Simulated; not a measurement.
A run of the program is set up as follows.

The input input.yaml:

```yaml
crystal:
  lattice:
    - [0.0, 2.88157, 2.88157]
    - [2.88157, 0.0, 2.88157]
    - [2.88157, 2.88157, 0.0]
  atoms:
    - { symbol: Ti, position: [0.0, 0.0, 0.0] }
    - { symbol: As, position: [0.75, 0.75, 0.75] }
hamiltonian:
  xc: r2scan
  pseudopotentials: { kind: paw }
  dispersion: d3bj
kpoints:
  mp_grid: { grid: [8, 8, 8] }
scf:
  occupations: { method: fermi_dirac, width: 0.05 }
output:
  forces: true
  stress: true
  eigenvalues: true
  write_density: true
  write_potential: true
  elf: true
  volumetric_format: npy
relax:
  f_tol: 0.01
  max_steps: 40
  cell: { stress_tol: 0.05 }
```

Potentials or basis: built-in PAW.

Run with:

```console
$ dft run input.yaml --threads 2 --pin off --max-ram 5632MiB --backend cpu --events-out ev --progress --plain --runs-dir out
```

Task: Estimate the space group after relaxing (to 0.05 Å).

Result: F-43m (No. 216).

Task: Predict the relaxed volume.

Result: 23.23 Å³/atom.

Step by step:
| step | energy change (eV) | largest force (eV/Å) | volume (Å³) |
| --- | --- | --- | --- |
| 1 | 0.0000 | 0.0000 | 47.85 |
| 2 | -0.0107 | 0.0000 | 46.29 |
| 3 | -0.0108 | 0.0000 | 46.46 |
| 4 | -0.0104 | 0.0000 | 46.46 |

Caveat: the plane-wave basis is chosen anew once the cell has moved, so the energies of steps on either side of that aren't comparable; pairwise dispersion overbinds metals, which lowers pressure and volume; the PAW data sets come from PBE, with cores solved anew for the run's functional, which leaves a small shift of forces and pressure; the dispersion damping was fitted for another functional or another form of the correction.

The r2SCAN+D3(BJ) cell relaxation behind this (2 atoms in its input) took 17 s (wall time) on 2 threads of Arm Neoverse V1, with a peak memory of 0.47 GiB. The host was shared, and the program was a development build.
